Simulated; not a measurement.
Level of theory: DFT PBE, scalar-relativistic, plane waves, PAW. All cells share a 420 eV cutoff and Γ-centred k meshes spaced at most about 0.3 Å⁻¹ (about 0.25 or finer for metals, 2π included). Collinear spin in cells that started with moments and kept them past the coarse steps, no spin elsewhere.

These are static total energies at zero pressure.

Two forms of MnCu2 were relaxed alike.

A. (site moments Mn 3.5; Cu 0.1 (×2) μB)

```yaml
crystal:
  lattice:
    - [0.00000, 2.85607, 2.85607]
    - [2.85607, 0.00000, 2.85607]
    - [2.85607, 2.85607, 0.00000]
  atoms:
    - { symbol: Mn, position: [0.00000, 0.00000, 0.00000] }
    - { symbol: Cu, position: [0.25000, 0.25000, 0.25000] }
    - { symbol: Cu, position: [0.75000, 0.75000, 0.75000] }
```

B. (site moments Mn 3.4 μB)

```yaml
crystal:
  lattice:
    - [4.15527, 0.00000, 0.00000]
    - [-2.07764, 3.59857, 0.00000]
    - [0.00000, 0.00000, 2.57620]
  atoms:
    - { symbol: Mn, position: [0.00000, 0.00000, 0.00000] }
    - { symbol: Cu, position: [0.33333, 0.66667, 0.50000] }
    - { symbol: Cu, position: [0.66667, 0.33333, 0.50000] }
```

Question: Which would you expect to be lower, and how large is the difference?

Answer: B is lower, by 0.43 eV/atom. A has the fluorite type, space group Fm-3m (No. 225), 15.5 Å³/atom and no gap on its mesh; B has space group P6/mmm (No. 191), 12.8 Å³/atom and no gap. Counting all near atoms (those within 1.25 times the shortest distance at each site; a plus sign parts nearer from farther groups), A has Mn 8, Cu 4+6 and B has Mn 14, Cu 11. The denser one is the lower, and pressure would at first widen the difference. Even the lower one lies +0.18 eV/atom against the reference forms of the elements (uncorrected), so neither is stable at this level. Both come from invented guesses.

Another magnetic order may lie lower. Cells relaxed within their symmetry can be saddle points.

Of two of the runs behind this (PBE cell relaxation; inputs of 3 atoms), the shorter took 2.4 min of wall time and the longer 3.6 min, on one thread of Intel Xeon at 2.7 GHz. Launch command: `dft run input.yaml --threads 1 --pin off --max-ram 2560MiB --backend cpu --events-out ev --progress --plain --runs-dir out`. The hosts were shared with other jobs. The program was a development build.
